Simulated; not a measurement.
**ZrC: from pressures at one cell to lattice constants**

```
CELL_PARAMETERS angstrom
0.00000 2.35431 2.35431
2.35431 0.00000 2.35431
2.35431 2.35431 0.00000
ATOMIC_POSITIONS crystal
Zr 0.00000 0.00000 0.00000
C 0.50000 0.50000 0.50000
```

Conventional cell: a = 4.709 Å, b = 4.709 Å, c = 4.709 Å, α = 90.00°, β = 90.00°, γ = 90.00°. Zr (atom 1) has 6 C at 2.35 Å as nearest neighbours. C (atom 2) is surrounded by 6 Zr at 2.35 Å.

The cell was built from the rocksalt type and relaxed in the same program, and has space group Fm-3m; it needn't be a known or the stable phase.

All-electron LAPW, scalar-relativistic.

Settings: a Γ-centred 14×14×14 k mesh, Fermi–Dirac smearing of 0.05 eV, basis error target 0.5 meV/atom, no spin polarisation.

With PBE, a Birch–Murnaghan fit over five volumes gives V0 = 13.05 Å³/atom, B0 = 222.1 GPa and B0′ = 4.05. At the listed cell (13.05 Å³/atom) the functionals give these pressures:

| functional | P (GPa) |
| --- | --- |
| PBE | 0.07 |
| LDA | -9.68 |
| PBEsol | -5.64 |
| r²SCAN | 0.45 |

Q: Taking the stiffness at this cell, B = B0 + B0′P = 222.4 GPa, to hold for all functionals, estimate each one's zero-pressure volume for this shape.

A: Murnaghan's form from the cell, V0 = V (1 − B0′P/B)^(−1/B0′), gives LDA 12.54, PBEsol 12.74, r²SCAN 13.08 Å³/atom, against 13.05 for PBE; in length, LDA -1.3 %, PBEsol -0.8 %, r²SCAN +0.1 % from PBE. Each functional's own stiffness differs, by 20 to 30 % at times, and the shifts of volume are uncertain by as much.

Q: A second LDA run at V/V(cell) = 0.96 gives -0.47 GPa. Use both LDA points to improve its estimate.

A: The mean modulus over that step is −ΔP/Δln V = 226 GPa. A Murnaghan curve with the same B0′ through both points has B0 = 247 GPa and V0 = 12.50 Å³/atom, which replaces the first estimate of 12.54.

Q: A second PBEsol run at V/V(cell) = 0.96 gives 3.82 GPa. Use both PBEsol points to improve its estimate.

A: The mean modulus over that step is −ΔP/Δln V = 232 GPa. A Murnaghan curve with the same B0′ through both points has B0 = 236 GPa and V0 = 12.73 Å³/atom, which confirms the first estimate of 12.74.

Q: A second r²SCAN run at V/V(cell) = 0.96 gives 10.70 GPa. Use both r²SCAN points to improve its estimate.

A: The mean modulus over that step is −ΔP/Δln V = 251 GPa. A Murnaghan curve with the same B0′ through both points has B0 = 229 GPa and V0 = 13.07 Å³/atom, which confirms the first estimate of 13.08.

Run times: 11 timed runs behind this (inputs of 2 atoms) needed 13 to 22 s of wall time each (median 15 s), on one thread (processor not recorded). The program was a development build.
